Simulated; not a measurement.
**The honeycomb GaN monolayer under a gate**

How does the honeycomb GaN monolayer take up charge from its gate?

Main program and level: unnamed code; plane-wave DFT, PBE-D3(BJ), built-in PAW.

## (1) Set-up

The cell holds 2 atoms: 1 N and 1 Ga. Its edges and angles: a = 3.210 Å, b = 3.210 Å, c = 31.000 Å, α = 90.0°, β = 90.0°, γ = 120.0°. Vacuum lies along c.

## (2) Relaxation

The starting cell is a guess, so the in-plane lattice and the atoms are relaxed first, with the slab cut off from its images along the normal.

input.yaml

```yaml
crystal:
  lattice:
    - [3.21, 0.0, 0.0]
    - [-1.605, 2.7799415461, 0.0]
    - [0.0, 0.0, 31.0]
  atoms:
    - { symbol: "N", position: [0.6666666667, 0.3333333333, 0.5] }
    - { symbol: Ga, position: [0.3333333333, 0.6666666667, 0.5] }
  periodic: [true, true, false]
kpoints:
  mp_grid: { grid: [12, 12, 1] }
hamiltonian:
  xc: pbe
  dispersion: d3bj
scf:
  occupations: { method: fermi_dirac, width: 0.05 }
  convergence: { dr2_threshold: 1.0e-09 }
relax:
  f_tol: 0.004
  max_steps: 90
  cell: {}
output:
  write_potential: true
  write_density: true
  volumetric_format: npy
```

The run is started by

```bash
dft run input.yaml --threads 4 --pin off --max-ram 16384MiB --backend cpu --events-out ev --progress --plain --runs-dir out
```

Numbers of over 12 decimals in the logs are rounded to 6 here.

What it wrote:

```text
Warning: relax.cell: scf.convergence.dr2_threshold = 1e-9 eV is looser than the 2e-10 eV advised for a relaxation that steers and ends on the stress (1e-10 eV for each atom of the cell: 2). What an SCF threshold leaves in a stress goes as its square root, and in the free energy as the threshold itself, and one threshold admits the most on a small cell: [figures from the program's tests cut] Set scf.convergence.dr2_threshold to 2e-10 eV or tighter. The threshold is an SCF's pass mark: one that does not reach it within its budget of iterations ends unconverged, or closes short of it on a stop that the run arms, and scf.convergence.dr2_threshold's page says what that costs each kind of run
Engine: dft, aarch64-unknown-linux-gnu
Pseudopotentials: kind: paw
Pseudopotential: N, paw, valence charge 5, recommended cutoff 420 eV (normal), N.paw
Pseudopotential: Ga, paw, valence charge 13, recommended cutoff 420 eV (normal), Ga.paw
Functional definition: PBE
  parameter kappa = 0.804
  parameter beta = 0.066725
  exchange = pbe_x(kappa = kappa, mu = beta*pi^2/3)
  correlation = pbe_c(beta = beta)
Crystal: 2 atoms, lattice volume = 276.632 Å³
Basis set: ecut = 420 eV, 5479 PW (Γ), exchange–correlation on 48×48×432 points (8 copies of the dense FFT grid, shifted against one another)
Bands: 13, of which v1, the nominal top of the filled ones, is band 9 counted from 1 (8 counted from 0)
Symmetry: 12 space group operations
Space group: P-6m2 (ITA 187), of the structure as read, at distance tolerance 6.5e-5 Å
k-points: 19 of 144 (time reversal used)
Non-local potential: N, projectors of the file, l = 0: 2, l = 1: 2, l = 2: 1
Non-local potential: Ga, projectors of the file, l = 0: 2, l = 1: 2, l = 2: 3, l = 3: 1
PAW form: soft (Blöchl's): semilocal exchange-correlation on the pseudo side does not see the compensation charge
PAW one-centre angular grid: N, 110 points (default); XC on 64 Gauss nodes
PAW one-centre angular grid: Ga, 590 points (default); XC on 64 Gauss nodes
Initial density: superposition of atomic densities (neutral atoms: chi_scale 0, normalization atom), corrected by the library's trained network
Initial wavefunctions: pseudopotential atomic-orbital guess
Functional: x = pbe(κ = 0.804, μ = 0.219515), c = pbe(β = 0.066725)
SCF iter   1: F=—  HF=-4167.381975 eV  |F-HF|=—  |Δ(HF+E_count)|=         —  Δρ=1.55e-3  dr2=5.63e-3  ethr=1.77e-3  ⟨swp⟩=7.6  Hψ=1806  notcnv=0
preconditioner: auto → none  [insulator: Δε(μ)=2.102 eV  Ē_g=15.935 eV  σ=0.050 eV  W_gap=1.00  n_scr=16 (ndim 8)  ℏωp=9.5 eV  f_vac=0.857  D(μ)=0.00/eV (n_scr^D=0)  ε∞_Penn≈1.4]
SCF iter   2: F=—  HF=-4167.382894 eV  |F-HF|=—  |Δ(HF+E_count)|=   9.19e-4  Δρ=9.05e-4  dr2=2.17e-3  ethr=3.13e-5  ⟨swp⟩=3.3  Hψ=724  notcnv=0
SCF iter   3: F=—  HF=-4167.382745 eV  |F-HF|=—  |Δ(HF+E_count)|=   1.49e-4  Δρ=3.61e-4  dr2=2.08e-4  ethr=1.21e-5  ⟨swp⟩=2.3  Hψ=385  notcnv=0
SCF iter   4: F=—  HF=-4167.383033 eV  |F-HF|=—  |Δ(HF+E_count)|=   2.88e-4  Δρ=4.24e-5  dr2=3.72e-6  ethr=1.16e-6  ⟨swp⟩=2.6  Hψ=512  notcnv=0
SCF iter   5: F=—  HF=-4167.383048 eV  |F-HF|=—  |Δ(HF+E_count)|=   1.46e-5  Δρ=1.62e-5  dr2=4.63e-7  ethr=2.07e-8  ⟨swp⟩=3.2  Hψ=577  notcnv=0
SCF iter   6: F=—  HF=-4167.383052 eV  |F-HF|=—  |Δ(HF+E_count)|=   4.51e-6  Δρ=7.98e-6  dr2=7.57e-8  ethr=2.57e-9  ⟨swp⟩=2.5  Hψ=513  notcnv=0
SCF iter   7: F=—  HF=-4167.383052 eV  |F-HF|=—  |Δ(HF+E_count)|=   2.12e-7  Δρ=1.69e-6  dr2=4.23e-9  ethr=4.20e-10  ⟨swp⟩=2.6  Hψ=510  notcnv=0
SCF iter   8: F=-4167.383052 eV  HF=-4167.383052 eV  |F-HF|=2.21e-9  |Δ(HF+E_count)|=   2.93e-9  Δρ=2.38e-7  dr2=8.99e-11  ethr=5.56e-12  ⟨swp⟩=9.7  Hψ=1613  notcnv=0
SCF 1 converged in 8 iterations: F = -4167.383052 eV  dr2 = 8.99e-11
  greatest PAW one-centre occupation: 0.996 electrons in one spin orbital (limit 2), on the Ga atom at site 1 (counted from 0), in its partial waves of l = 2
relax step   1: F+E_penalty+E_count = -4167.38305226 eV  Δ(F+E_penalty+E_count) = +0.000e0 eV  max|allowed force component| = 3.331e-16 eV/Å  Δτ_max = 0.0000 Å  P = -0.204 N/m  Ω = 276.632 Å³  fix = [c, alpha, beta]  reactions: c -0.000 N/m  (8 SCF iters, accepted)
Crystal: 2 atoms, lattice volume = 276.357 Å³
Initial density: handed on by an earlier stage of this run
Initial wavefunctions: those handed on with the density
iter 1 solved again at ethr=1.93e-7 eV; its pass at ethr=3.10e-3 eV (dr2=3.48e-5 eV) is discarded
SCF iter   1: F=—  HF=-4167.383207 eV  |F-HF|=—  |Δ(HF+E_count)|=         —  Δρ=9.91e-5  dr2=3.53e-5  ethr=1.93e-7  ⟨swp⟩=2.5  Hψ=1532  notcnv=0
preconditioner: auto → none  [insulator: Δε(μ)=2.178 eV  Ē_g=16.033 eV  σ=0.050 eV  W_gap=1.00  n_scr=16 (ndim 8)  ℏωp=9.5 eV  f_vac=0.855  D(μ)=0.00/eV (n_scr^D=0)  ε∞_Penn≈1.3]
SCF iter   2: F=—  HF=-4167.383205 eV  |F-HF|=—  |Δ(HF+E_count)|=   1.56e-6  Δρ=7.89e-5  dr2=1.60e-5  ethr=1.93e-7  ⟨swp⟩=2.1  Hψ=433  notcnv=0
SCF iter   3: F=—  HF=-4167.383201 eV  |F-HF|=—  |Δ(HF+E_count)|=   3.83e-6  Δρ=1.34e-5  dr2=2.44e-7  ethr=8.88e-8  ⟨swp⟩=3.1  Hψ=389  notcnv=0
SCF iter   4: F=—  HF=-4167.383202 eV  |F-HF|=—  |Δ(HF+E_count)|=   6.10e-7  Δρ=3.69e-6  dr2=2.65e-8  ethr=1.36e-9  ⟨swp⟩=2.8  Hψ=500  notcnv=0
SCF iter   5: F=—  HF=-4167.383202 eV  |F-HF|=—  |Δ(HF+E_count)|=   1.34e-8  Δρ=7.28e-7  dr2=1.10e-9  ethr=1.47e-10  ⟨swp⟩=2.5  Hψ=476  notcnv=0
SCF iter   6: F=-4167.383202 eV  HF=-4167.383202 eV  |F-HF|=4.64e-11  |Δ(HF+E_count)|=  2.72e-10  Δρ=1.95e-7  dr2=1.15e-10  ethr=5.56e-12  ⟨swp⟩=9.6  Hψ=1571  notcnv=0
SCF 2 converged in 6 iterations: F = -4167.383202 eV  dr2 = 1.15e-10
relax step   2: F+E_penalty+E_count = -4167.38320203 eV  Δ(F+E_penalty+E_count) = -1.498e-4 eV  max|allowed force component| = 8.142e-16 eV/Å  Δτ_max = 0.0000 Å  P = -0.105 N/m  Ω = 276.357 Å³  energy of the carried Pulay correction = +6.400e-5 eV  fix = [c, alpha, beta]  reactions: c -0.000 N/m  (6 SCF iters, accepted)
Crystal: 2 atoms, lattice volume = 276.065 Å³
iter 1 solved again at ethr=2.19e-7 eV; its pass at ethr=3.10e-3 eV (dr2=3.94e-5 eV) is discarded
SCF iter   1: F=—  HF=-4167.383306 eV  |F-HF|=—  |Δ(HF+E_count)|=         —  Δρ=1.06e-4  dr2=4.01e-5  ethr=2.19e-7  ⟨swp⟩=2.6  Hψ=1534  notcnv=0
preconditioner: auto → none  [insulator: Δε(μ)=2.187 eV  Ē_g=16.037 eV  σ=0.050 eV  W_gap=1.00  n_scr=16 (ndim 8)  ℏωp=9.5 eV  f_vac=0.855  D(μ)=0.00/eV (n_scr^D=0)  ε∞_Penn≈1.3]
SCF iter   2: F=—  HF=-4167.383303 eV  |F-HF|=—  |Δ(HF+E_count)|=   3.04e-6  Δρ=8.40e-5  dr2=1.81e-5  ethr=2.19e-7  ⟨swp⟩=2.1  Hψ=427  notcnv=0
SCF iter   3: F=—  HF=-4167.383298 eV  |F-HF|=—  |Δ(HF+E_count)|=   4.81e-6  Δρ=1.42e-5  dr2=2.75e-7  ethr=1.01e-7  ⟨swp⟩=3.1  Hψ=401  notcnv=0
SCF iter   4: F=—  HF=-4167.383301 eV  |F-HF|=—  |Δ(HF+E_count)|=   2.89e-6  Δρ=3.82e-6  dr2=2.83e-8  ethr=1.53e-9  ⟨swp⟩=2.7  Hψ=484  notcnv=0
SCF iter   5: F=—  HF=-4167.383301 eV  |F-HF|=—  |Δ(HF+E_count)|=   1.47e-8  Δρ=7.28e-7  dr2=1.09e-9  ethr=1.57e-10  ⟨swp⟩=2.6  Hψ=477  notcnv=0
SCF iter   6: F=-4167.383301 eV  HF=-4167.383301 eV  |F-HF|=8.91e-11  |Δ(HF+E_count)|=  3.82e-10  Δρ=2.01e-7  dr2=1.21e-10  ethr=5.56e-12  ⟨swp⟩=9.5  Hψ=1588  notcnv=0
SCF 3 converged in 6 iterations: F = -4167.383301 eV  dr2 = 1.21e-10
relax step   3: F+E_penalty+E_count = -4167.38330092 eV  Δ(F+E_penalty+E_count) = -9.889e-5 eV  max|allowed force component| = 3.331e-16 eV/Å  Δτ_max = 0.0000 Å  P = +0.001 N/m  Ω = 276.065 Å³  energy of the carried Pulay correction = +1.321e-4 eV  fix = [c, alpha, beta]  reactions: c +0.000 N/m  (6 SCF iters, accepted)
Initial wavefunctions: pseudopotential atomic-orbital guess (no wavefunctions were taken with the density)
iter 1 solved again at ethr=3.91e-8 eV; its pass at ethr=3.10e-3 eV (dr2=7.03e-6 eV) is discarded
SCF iter   1: F=—  HF=-4167.383148 eV  |F-HF|=—  |Δ(HF+E_count)|=         —  Δρ=3.47e-6  dr2=4.99e-9  ethr=3.91e-8  ⟨swp⟩=5.5  Hψ=3001  notcnv=0
preconditioner: auto → none  [insulator: Δε(μ)=2.184 eV  Ē_g=16.033 eV  σ=0.050 eV  W_gap=1.00  n_scr=16 (ndim 8)  ℏωp=9.5 eV  f_vac=0.855  D(μ)=0.00/eV (n_scr^D=0)  ε∞_Penn≈1.3]
SCF iter   2: F=—  HF=-4167.383152 eV  |F-HF|=—  |Δ(HF+E_count)|=   3.26e-6  Δρ=1.82e-6  dr2=2.16e-9  ethr=2.77e-11  ⟨swp⟩=3.8  Hψ=596  notcnv=0
SCF iter   3: F=—  HF=-4167.383152 eV  |F-HF|=—  |Δ(HF+E_count)|=   4.38e-9  Δρ=8.22e-7  dr2=1.09e-9  ethr=5.56e-12  ⟨swp⟩=14.7  Hψ=2033  notcnv=0
SCF iter   4: F=-4167.383152 eV  HF=-4167.383152 eV  |F-HF|=9.09e-13  |Δ(HF+E_count)|=  2.76e-10  Δρ=1.64e-7  dr2=4.00e-11  ethr=5.56e-12  ⟨swp⟩=9.1  Hψ=1554  notcnv=0
SCF 4 converged in 4 iterations: F = -4167.383152 eV  dr2 = 4.00e-11
relax step   4: F+E_penalty+E_count = -4167.38315163 eV  Δ(F+E_penalty+E_count) = +1.493e-4 eV  max|allowed force component| = 3.331e-16 eV/Å  Δτ_max = 0.0000 Å  P = -0.002 N/m  Ω = 276.065 Å³  fix = [c, alpha, beta]  reactions: c -0.000 N/m  stress off target by 2.02e-3 N/m on what of the cell is left free  SCF on the basis re-selected at this cell (its energy is not comparable with the rows above)  (4 SCF iters)
basis re-selected at this cell: Δ(F+E_penalty+E_count) = +1.493e-4 eV, ΔP = -0.003 N/m vs the last step (what re-selecting the basis moved, of the pressure what is left beyond the Pulay correction that the steps carried, after the strain that the cell walked since its last selection, with what the two solves' SCF thresholds leave and, on support functions, any second-order correction that the steps lacked; it is no m [...]
WARN: The output density's exchange-correlation potential varies sharply where the density is thin. Do not read a vacuum level from v_tot or v_xc, or from such a field of the output density. On a cell that repeats whose density bears no net charge and no dipole along the vacuum's axis use v_es (v_loc + v_h of the components); under efield.dipole_correction with no amplitude use v_es + v_field, which holds any externa [...]
SCF converged after 4 iterations
Free energy (F): -4167.383152 eV
Harris-Foulkes:  -4167.383152 eV  (|F-HF|=9.09e-13)
Internal energy: -4167.383152 eV  (E = F + TS)
E sigma→0 (E₀):  -4167.383152 eV
Fermi energy:    -4.169701 eV
--- Per-component energies (eV) ---
  E_band       = -269.286385
  E_kinetic    = 244.681952
  E_local      = -25797.174831  (includes V_loc(G=0)·N_el)
  E_nonlocal   = 472.863598
  E_hartree    = 12688.392313
  E_xc         = -127.763460
  E_vxc        = -132.514719  (∫ρ·V_xc dr)
  E_paw        = -2118.346309  (= ΣΔE_a)
  E_vpaw       = -433.926842  (= ΣTr[D̂ρ^β])
  E_aug_tail   = -0.000041  (compensation charges beyond the density's cutoff)
  E_ewald      = 10470.140607
  E_disp       = -0.176979  (pairwise vdW)
  E_smearing   = -0.000000  (= −TS)
  E_closure    = 0.000000  (closes the sum)
  Σ components = -4167.383152   (vs F -4167.383152, Δ=0.00e0)
--- Forces (eV/Å), atoms counted from 1 ---
  atom   1  N      0.00000000    -0.00000000     0.00000000
  atom   2  Ga     0.00000000     0.00000000    -0.00000000
  max |Σ_I F_I| component: 1.28e-17 eV/Å
--- 2D stress c σ (N/m, compression-positive) ---
       -0.002019       0.000000       0.000000
        0.000000      -0.002019      -0.000000
        0.000000      -0.000000      -0.000000
  P = ½ c Tr σ = -0.0020 N/m
--- Band table (eV; the first three rows and the last of 19) ---
  k-point 0: bands = [... 5 lower, -17.7487, -7.8771, -5.5809, -5.5809, -3.1095, -0.5289 (-0.5291°), -0.1613, 0.2746]
  k-point 1: bands = [... 5 lower, -17.7115, -7.7670, -6.2055, -5.7233, -2.6531, -0.4325 (-0.4326°), 0.0089, 0.4004]
  k-point 2: bands = [... 5 lower, -17.5943, -7.4482, -7.4456, -6.0909, -1.8671, -0.1811 (-0.1812°), 0.4748, 0.7724]
  k-point 18: bands = [... 5 lower, -16.2122, -10.8471, -9.5523, -5.2934, -0.2088, 2.1251, 3.5927, 4.0704]
  ° read free of the cell's end (the report's vacuum.weakly_bound_levels)
--- Relaxed structure (3 steps of the walk, 3 accepted, 1 SCFs on fresh bases) ---
  F+E_penalty+E_count = -4167.38315163 eV   max|allowed force component| = 3.331e-16 eV/Å   (the final SCF, on the basis selected at the relaxed cell)
  cell:  # Å, volume = 276.0647 Å³
    - [3.206707, -1.8281554733459508e-19, 0]
    - [-1.603353, 2.777089, 0]
    - [0, 0, 31.0]
  atoms:
    - { symbol: N, position: [0.666667, 0.333333, 0.5] }
    - { symbol: Ga, position: [0.333333, 0.666667, 0.5] }
```

Run time: 7.3 s. Hardware: 4 threads of Arm Neoverse V1, shared host; peak memory 0.53 GiB; 26 s of CPU time.

Relaxation path:

```csv
step,energy less that of the first step (eV),largest force component (eV/Å),volume (Å³)
1,0.0000,0.0000,276.63
2,-0.0001,0.0000,276.36
3,-0.0002,0.0000,276.06
4*,-0.0001,0.0000,276.06
```

Relaxation steps marked * repeat the geometry before them on a plane-wave basis chosen anew for their cell, so energy and pressure can jump there.

Forces are held to the 12 operations that the run works with; a distortion that breaks them can't arise in this run.

```csv
cell as run,before,after,change
a (Å),3.210,3.207,-0.1 %
b (Å),3.210,3.207,-0.1 %
```

The relaxed structure:

```
N Ga
1.0
     3.20671    0.00000    0.00000
    -1.60335    2.77709    0.00000
     0.00000    0.00000   31.00000
N Ga
1 1
Direct
  0.66667 0.33333 0.50000
  0.33333 0.66667 0.50000
```

This step gave:

- gap on the k-mesh: 2.184 eV

The lattice constant a goes from 3.210 to 3.207 Å.

[end of part 1 of 4]

[Logs are printed without paths, hosts, clocks, repeated set-up lines and the standing remarks that a program may print on its own settings, such as how far it seeks lower states.]

[Hosts, paths, dates, database ids (printed as entryN), source tags and the programs' standing remarks are cut or masked in the printed files.]

[Maps of the electrostatic potential energy from the program leave out the sawtooth potential of an applied field or a dipole correction, so their vacuum need not be flat; planar profiles and work functions include it.]
